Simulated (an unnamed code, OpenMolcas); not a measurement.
A small benchmark: atomisation enthalpy at 298 K

10 molecules with oxygen; the atomisation enthalpy at 298 K in kJ/mol, computed less measured. Shapes, held fixed at every level: PBE0-D4/def2-TZVP. Flexible molecules stand in one conformer, not always the lowest. Thermal terms are harmonic and unscaled (PBE0-D4/def2-TZVP); the spin-orbit lowering of the free atoms is taken from their spectra. Programs: unnamed code, OpenMolcas 26.06. Measured values: Active Thermochemical Tables, CRC Handbook of Chemistry and Physics, NIST-JANAF tables.

Levels: A = HF/STO-3G; B = HF/def2-SVP; C = CCSD(T)/def2-SVP; D = CCSD/def2-TZVPP.

```
                       molecule  from tabulated heats      A      B     C     D
       B(BO)O (diboron dioxide)                  2095   -489   -581   -69  -133
      C2HO (ethynyloxy radical)                  1723   -654   -569   -93  -113
          SO3 (sulfur trioxide)                  1420  -2255  -1059  -368  -178
B(OH)F2 (difluorohydroxyborane)                  2280   -639   -565   -98   -90
                C2H2O (ethynol)                  2026   -643   -665  -118  -119
               CH4O (SMILES CO)                  2039   -368   -594  -117   -78
          C2H4O2 (SMILES COC=O)                  3162   -867   -962  -158  -154
                  CH4N2O (urea)                  3029  -1294  -1093  -229  -190
            C3H8O (SMILES CCCO)                  4399   -485  -1152  -202  -161
      C3H8O2 (dimethoxymethane)                  4742   -741  -1344  -230  -192
```

(1) Sum up the errors.

## Answers

(1) 
```
           level                   kind  mean error  mean absolute error  worst case
       HF/STO-3G           Hartree–Fock      -843.5                843.5         SO3
     HF/def2-SVP           Hartree–Fock      -858.4                858.4      C3H8O2
CCSD(T)/def2-SVP  coupled cluster or CI      -168.2                168.2         SO3
 CCSD/def2-TZVPP  coupled cluster or CI      -140.8                140.8      C3H8O2
```

On this set CCSD/def2-TZVPP has the smallest mean absolute error and HF/def2-SVP the largest. Without C3H8O2 the largest would be that of HF/STO-3G. HF/STO-3G is too low in 10 of 10; HF/def2-SVP is too low in 10 of 10; CCSD(T)/def2-SVP is too low in 10 of 10; CCSD/def2-TZVPP is too low in 10 of 10. Heats of the atoms come from ATcT where it has them, that of boron, 570 kJ/mol, from recent work. The levels differ in basis as well as in method. The tabulated values of B(BO)O, B(OH)F2, CH4N2O are in doubt (older tables, estimates, or at odds with other calculations) and kept here. Over the 7 molecules whose values aren't doubted the mean absolute errors are A 859.0; B 906.4; C 183.7; D 142.1. The largest two are near a tie. Where a negative error exceeds the measured value, the molecule comes out unbound. Hartree–Fock lacks correlation and underbinds. Correlated wave functions converge slowly with the basis. CCSD also lacks the triples, which bind further. T1 is large for B(BO)O (0.022), so single-reference values are less sure there. Spin contamination: C2HO (⟨S²⟩ up to 1.18). Open shells run unrestricted. The set is small.

SO3 stands out because its S–O bonds are short, strongly polar and formed by sulfur in a high oxidation state. They need d functions on sulfur to polarise its density, not to serve as valence orbitals. A minimal basis has none, so HF/STO-3G leaves the molecule unbound, with an error of -2255 kJ/mol. The fall from -368 to -178 kJ/mol between the coupled-cluster levels suggests that def2-SVP is still too small here.

For methanol and the larger saturated molecules, HF/STO-3G comes closer to experiment than HF/def2-SVP. This is no sign of better bonding: the minimal basis probably describes the free atoms even worse than the molecules, which offsets part of the missing correlation energy. CCSD/def2-TZVPP improves on CCSD(T)/def2-SVP for most molecules, but not for B(BO)O, ethynyloxy or, marginally, ethynol. In these compact, unsaturated systems the omitted triples probably outweigh the gain from the larger basis. Errors in atomisation don't carry over directly to reaction energies, where much of them can cancel if bond types are conserved.

Wall times: CCSD(T)/def2-SVP single point in the unnamed code (10 runs, 4 to 13 atoms), 0.3 to 6 s each on 2 to 4 threads; CCSD(T)/def2-TZVPP single point in the unnamed code (10 runs, 4 to 13 atoms), 2.7 s to 3.1 min each on 2 to 4 threads; PBE0-D4/def2-TZVP vibrational analysis in the unnamed code (10 runs, 4 to 13 atoms), 10 s to 2.4 min each on 2 to 4 threads. They ran on various AMD EPYC, Arm Neoverse and Intel Xeon processors (where recorded). Some hosts were shared, so the times are rough. The unnamed code was a development build.
